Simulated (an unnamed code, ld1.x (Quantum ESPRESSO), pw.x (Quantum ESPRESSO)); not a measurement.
## From atom to crystal: ultrasoft potential for rhodium (Rh)

rhodium (Rh), ultrasoft, made with ld1.x (Quantum ESPRESSO) 7.5 (PBEsol, scalar-relativistic). Core [Kr], reference 4d8 5s1 5p0. Waves: 5s (bound): rcut 2.08, rcutus 2.58 bohr; 5s channel at 3.2 Ry: rcut 2.08, rcutus 2.58 bohr; 5p (bound, empty): rcut 2.36, rcutus 2.62 bohr; 5p channel at 1.75 Ry: rcut 2.36, rcutus 2.62 bohr; 4d (bound): rcut 1.28, rcutus 1.40 bohr; 4d channel at -0.15 Ry: rcut 1.28, rcutus 1.40 bohr. Local part: all-electron potential smoothed inside 1.94 bohr (lloc = -1). Core correction: none. Augmentation charge: PSQ, radius 1.36 bohr.

Atomic tests: cutoffs needed: 50 Ry and 90 Ry (the cutoffs (Ry, on a coarse ladder) from which the occupation-weighted sum of valence levels, in a spherical-Bessel basis at the reference potential, stays within 10 and 1 mRy of its value at 400 Ry); ghost test: no extra level below or beside the all-electron valence levels (s, p, d, f tested) (spherical-Bessel basis up to 400 Ry, 20 bohr box); largest excitation error: -208 meV (all-electron minus pseudo) for 4d6 5s0 5p0, out of 7 test configurations.

Crystal test: bcc Rh in pw.x 7.5, no spin, 15³ k-points, Fermi–Dirac smearing 0.01 Ry, cutoffs 110/880 Ry. The reference is all-electron LAPW (unnamed code) with the same functional, mesh and smearing; V0 and B0 come from Birch–Murnaghan fits to the pressures at five volumes. Errors are pseudo minus all-electron; Δ is the rms difference of the E(V) curves that follow from these fits, minima aligned, over ±6 % about the mean V0. Mesh and smearing are coarse, so the numbers serve the comparison and aren't converged zero-temperature values; the lattice is a test structure that the element need not adopt.

All-electron: a0 = 3.032 Å (V0 = 13.94 Å³/atom), B0 = 264.3 GPa.

Question: How far does the potential miss the all-electron equation of state?

Answer: mean pressure error (GPa): +6.98; a0 (Å): 3.057; a0 error (%): +0.82; B0 error (%): -0.5; Δ (meV/atom): 20.2. The largest radius (2.62 bohr) exceeds half the bond length (2.48 bohr), so the spheres overlap, which is one possible source of error among others. This is a poor potential for the solid.

```csv
V (Å³/atom),P all-electron (GPa),P pseudo (GPa)
13.245,15.36,24.11
13.593,7.06,14.82
13.942,-0.07,6.80
14.291,-6.19,-0.10
14.639,-11.44,-6.04
```

Question: At the middle volume, how do free energy and pressure move when the wave cutoff is lowered (ecutrho held at 880 Ry)?

Answer:

| cutoff (Ry) | shift of F (meV/atom) | shift of P (GPa) |
| --- | --- | --- |
| 50 | +116.9 | -10.21 |
| 66 | +39.5 | -0.41 |
| 88 | +4.5 | -0.55 |

The run at the middle volume (120 k-points, 12 iterations) took about 47 s on one core of a shared host (Neoverse-V2, 96 threads, 742 GiB, load 55).
